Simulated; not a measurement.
Vibrational response of AlPd

Method: DFT PBE, scalar-relativistic, plane waves, PAW. Settings: 420 eV plane-wave cutoff, Γ-centred 18×18×18 mesh, Fermi-Dirac smearing of 0.15 eV. No spin polarisation. Phonons by linear response, acoustic sum rule imposed.

Equilibrium structure at this level:
```yaml
crystal:
  lattice:
    - [3.07673, 0.00000, 0.00000]
    - [0.00000, 3.07673, 0.00000]
    - [0.00000, 0.00000, 3.07673]
  atoms:
    - { symbol: Al, position: [0.50000, 0.50000, 0.50000] }
    - { symbol: Pd, position: [0.00000, 0.00000, 0.00000] }
```

The structure comes from a generated guess, relaxed at this level; another structure or a mixture of phases may lie lower. In a metal, frequencies depend on the k mesh and the smearing, soft modes most.

Optical modes at Γ:
```
frequency (cm⁻¹)  degeneracy
             223           3
```

All 3 optical modes at Γ are real: no displacement of atoms at fixed cell lowers the energy to second order. Strains and modes at other wave vectors aren't tested by this run.

The PBE phonon run behind this needed 32 s of wall time on one thread of Intel Xeon 6975P-C (Granite Rapids), with a peak memory of 0.92 GiB. The host was shared with other jobs. The program was a development build.
